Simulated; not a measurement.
Computed with an electronic-structure code, DFT PBE, scalar-relativistic, plane waves, PAW. All cells share a 420 eV cutoff and Γ-centred k meshes spaced at most about 0.3 Å⁻¹ (about 0.25 or finer for metals, 2π included). No spin polarisation.

All energies are static (0 K, no zero-point motion).

Problem. Order these relaxed structures of LaBe2 by energy, lowest first, with the energy over the lowest of them.
A.

```
La Be
1.0
    -2.21706    3.63865    3.23402
     2.21706   -3.63865    3.23402
     2.21706    3.63865   -3.23402
La Be
2 4
Direct
  0.32176 0.07176 0.25000
  0.67824 0.92824 0.75000
  0.73881 0.65395 0.08485
  0.26119 0.34605 0.91514
  0.06910 0.65395 0.41514
  0.93090 0.34605 0.58486
```

B.

```
La Be
1.0
    -2.06009    2.06009    6.83927
     2.06009   -2.06009    6.83927
     2.06009    2.06009   -6.83927
La Be
2 4
Direct
  0.75000 0.25000 0.50000
  0.00000 0.00000 0.00000
  0.16449 0.66449 0.50000
  0.58551 0.58551 0.00000
  0.33551 0.83551 0.50000
  0.41449 0.41449 0.00000
```

C.

```
La Be
1.0
     4.13200    0.00000    0.00000
    -2.06600    3.57842    0.00000
     0.00000    0.00000    8.24578
La Be
2 4
Cartesian
  0.0000 0.0000 6.0015
  0.0000 2.3856 1.0282
  1.0355 1.7878 3.7400
  2.0660 0.0029 3.7400
  3.0965 1.7878 3.7400
  0.0000 0.0000 3.0528
```

Solution. C (0 meV/atom), A (86 meV/atom), B (163 meV/atom). Forms: C P3m1; A Imma; B ThSi2 type, I4_1/amd. Counting all near atoms (those within 1.25 times the shortest distance at each site; a plus sign parts nearer from farther groups; a slash parts the counts of unlike sites): C has La 6/7, Be 6; A has La 14, Be 4+2; B has La 12, Be 3. All come from invented guesses. Even the lowest of the cells shown lies +0.07 eV/atom against the elements.

Cells relaxed within their symmetry can be saddle points. Some types were kept out of the candidates beforehand, so the set may lack a known form.
